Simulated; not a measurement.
MgBr2, CdI2 type, relaxed with r2SCAN+rVV10: 5 runs in a PAW code, each a calculation of independent-particle optics. Space group P-3m1 (No. 164), trigonal; conventional cell a = 3.827 Å, c = 6.269 Å, 26.51 Å³ an atom. Mg is surrounded by 6 Br at 2.67 Å; Br is surrounded by 3 Mg at 2.67 Å. No magnetic order and no zero-point or thermal motion.

```
Mg Br
1.0
     3.82742    0.00000    0.00000
    -1.91371    3.31464    0.00000
     0.00000    0.00000    6.26934
Mg Br
1 2
Direct
  0.00000 0.00000 0.00000
  0.33333 0.66667 0.23923
  0.66667 0.33333 0.76077
```

On meshes this coarse, single peaks can be features of the mesh. No local fields, no excitons; the zone sum runs over the cells of the mesh, and ε∞ includes the bands left out of the spectrum. Up to four peaks are listed, those above 15 % of the tallest and inside the complete range; the four can differ from row to row.

```csv
functional,k mesh,broadening (eV),scissors (eV),range (eV),direct gap on the mesh before scissors (eV),ε∞ xx,ε∞ yy,ε∞ zz,complete up to (eV),tallest peaks of mean ε₂ (eV)
PBE,12×12×4,0.1,0.00,0–19,4.36,3.88,3.88,3.74,8.3,6.20 7.20 8.25
r2SCAN,12×12×4,0.1,0.00,0–19,5.20,3.51,3.51,3.41,9.0,7.95 8.30
LDA,12×12×4,0.1,0.00,0–19,4.01,4.05,4.05,3.89,8.1,6.00 6.95 7.35
PBE,12×12×4,0.1,1.22 (to HSE06),0–19,4.36,3.52,3.52,3.41,9.6,7.45 8.40 9.45
PBE+SOC,12×12×4,0.1,0.00,0–19,4.23,3.89,3.89,3.75,8.3,6.85 7.15 7.55 8.20
```

Only the levels marked +SOC include spin-orbit coupling.

Run times: 5 timed runs behind this (inputs of 3 atoms) needed 7.8 s to 2 min of wall time each (median 9.3 s), on 4 threads of Intel Xeon 6975P-C (Granite Rapids). Launch command: `dft run input.yaml --threads 4 --pin off --max-ram 3686MiB --backend cpu --events-out ev --progress --plain --runs-dir out`. The hosts were shared, and the program was a development build.
